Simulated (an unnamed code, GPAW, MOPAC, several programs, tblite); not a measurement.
# GaSb (honeycomb monolayer) from semi-empirical methods to plane-wave DFT

GaSb (honeycomb monolayer), relaxed with r2SCAN in the unnamed code, was computed with several methods. In-plane lattice: a = 4.326 Å, b = 4.326 Å, γ = 120.0°; thickness between the outer nuclei 0.65 Å. Around Ga lie 3 Sb at 2.58 Å; around Sb lie 3 Ga at 2.58 Å. (Calculated; spin-unpolarised; the phase may be known or hypothetical.)

```
Ga Sb
1.0
     4.32610    0.00000    0.00000
    -2.16305    3.74651    0.00000
     0.00000    0.00000   24.60000
Ga Sb
1 1
Direct
  0.33333 0.66667 0.32022
  0.66667 0.33333 0.34645
```
Two periodic directions, a and b.

Gaps and times are for a single point on this cell. Times are rough, from shared hosts (Arm Neoverse V2), and each method has its own mesh and cell size. A dagger marks a closed or tiny gap in a crystal that DFT finds insulating: a failure of the method or a wrong SCF state. PM7 (MOPAC): levels, charges or heat of formation failed a check of plausibility, so no values are given. PM6 (MOPAC), PM7 (MOPAC), GFN1-xTB (tblite), GFN2-xTB (tblite) treat a cluster of cells at its zone centre, which samples few k points: where these miss a band edge, the gap comes out too large for that reason alone. Gaps from k meshes are read at a limited set of points (mesh, symmetry points, PBE's band edges), so each method's own least gap may be somewhat smaller. xTB and the PM methods were fitted mostly to molecules, and can miss a solid's gap by electronvolts. Minimal bases can be far off for gaps. GLLB-SC's gap includes the derivative discontinuity. d marks a direct gap, i an indirect one (no mark: not told apart), a dash a value that wasn't computed or didn't pass its checks.

```json
{"method": "PM6 (MOPAC)", "kind": "semi-empirical", "gap (eV)": "5.65", "atoms computed": "18", "processor time": "–"}
{"method": "PM7 (MOPAC)", "kind": "semi-empirical", "gap (eV)": "–", "atoms computed": "18", "processor time": "–"}
{"method": "GFN1-xTB (tblite)", "kind": "tight binding", "gap (eV)": "0.01†", "atoms computed": "18", "processor time": "–"}
{"method": "GFN2-xTB (tblite)", "kind": "tight binding", "gap (eV)": "1.23", "atoms computed": "18", "processor time": "–"}
{"method": "light PBE (260 eV and a coarse mesh)", "kind": "light plane-wave", "gap (eV)": "0.88 i", "atoms computed": "2", "processor time": "3.4 s"}
{"method": "PBE/single zeta (GPAW)", "kind": "small basis", "gap (eV)": "0.53 i", "atoms computed": "2", "processor time": "–"}
{"method": "PBE", "kind": "semilocal", "gap (eV)": "0.92 i", "atoms computed": "2", "processor time": "20 s"}
{"method": "r2SCAN", "kind": "semilocal", "gap (eV)": "1.32 i", "atoms computed": "2", "processor time": "39 s"}
{"method": "GLLB-SC (GPAW)", "kind": "model potential", "gap (eV)": "1.66", "atoms computed": "2", "processor time": "–"}
```

Against r2SCAN (1.32 eV) and with closed or daggered gaps left aside, the nearest gap at the points sampled is that of GFN2-xTB (tblite) (-0.09 eV) and the farthest that of PM6 (MOPAC) (+4.33 eV). r2SCAN is only a yardstick of convenience: semilocal gaps usually lie below measured ones, which GLLB-SC and hybrids aim to mend.

No spin-orbit coupling is included; it can move band edges with weight on the heavy atoms by tenths of an eV.
